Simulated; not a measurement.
Level of theory: DFT PBE, scalar-relativistic, plane waves, PAW, and for the lanthanide a 4f-in-core norm-conserving potential. All cells share a 660 eV cutoff and Γ-centred k meshes spaced at most about 0.3 Å⁻¹ (about 0.25 or finer for metals, 2π included). No spin polarisation.

Temperature and zero-point effects are left out.

Problem. Order these relaxed structures of Pr₃BeSb by energy, lowest first, with the energy over the lowest of them.
A.

Space group Pm-3m (No. 221). a = 5.893 Å, b = 5.893 Å, c = 5.893 Å, α = 90.00°, β = 90.00°, γ = 90.00°
```csv
atom,site,symmetry,x,y,z
Pr,3c,4/mm.m,0.0000,0.5000,0.5000
Be,1a,m-3m,0.0000,0.0000,0.0000
Sb,1b,m-3m,0.5000,0.5000,0.5000
```

B.

Space group Pm-3m (No. 221). a = 5.334 Å, b = 5.334 Å, c = 5.334 Å, α = 90.00°, β = 90.00°, γ = 90.00°
| atom | site | symmetry | x | y | z |
| --- | --- | --- | --- | --- | --- |
| Pr | 3d | 4/mm.m | 0.5000 | 0.0000 | 0.0000 |
| Be | 1a | m-3m | 0.0000 | 0.0000 | 0.0000 |
| Sb | 1b | m-3m | 0.5000 | 0.5000 | 0.5000 |

C.

Space group P6_3/mmc (No. 194). a = 9.155 Å, b = 9.155 Å, c = 6.963 Å, α = 90.00°, β = 90.00°, γ = 120.00°
| atom | site | symmetry | x | y | z |
| --- | --- | --- | --- | --- | --- |
| Pr | 6h | mm2 | 0.8587 | 0.7175 | 0.2500 |
| Be | 2a | -3m. | 0.0000 | 0.0000 | 0.0000 |
| Sb | 2d | -6m2 | 0.3333 | 0.6667 | 0.7500 |

Solution. B (0 meV/atom), C (575 meV/atom), A (660 meV/atom). Forms: B antiperovskite type, Pm-3m; C P6_3/mmc; A antiperovskite type, Pm-3m. Counting Be or Pr atoms around Sb (for each partner element, those within 1.25 times its shortest distance or 1.15 times the sum of covalent radii, where it is the nearest in units of that sum or under 1.3): B has Sb 12; C has Sb 3; A has Sb 6. All come from invented guesses.

These runs have no spin–orbit coupling, which can matter for Sb. Cells relaxed within their symmetry can be saddle points. Some candidate types were left out of the draw beforehand, so a known form may be missing.

The lanthanide is trivalent by construction, without f bands, f moments or other valences.
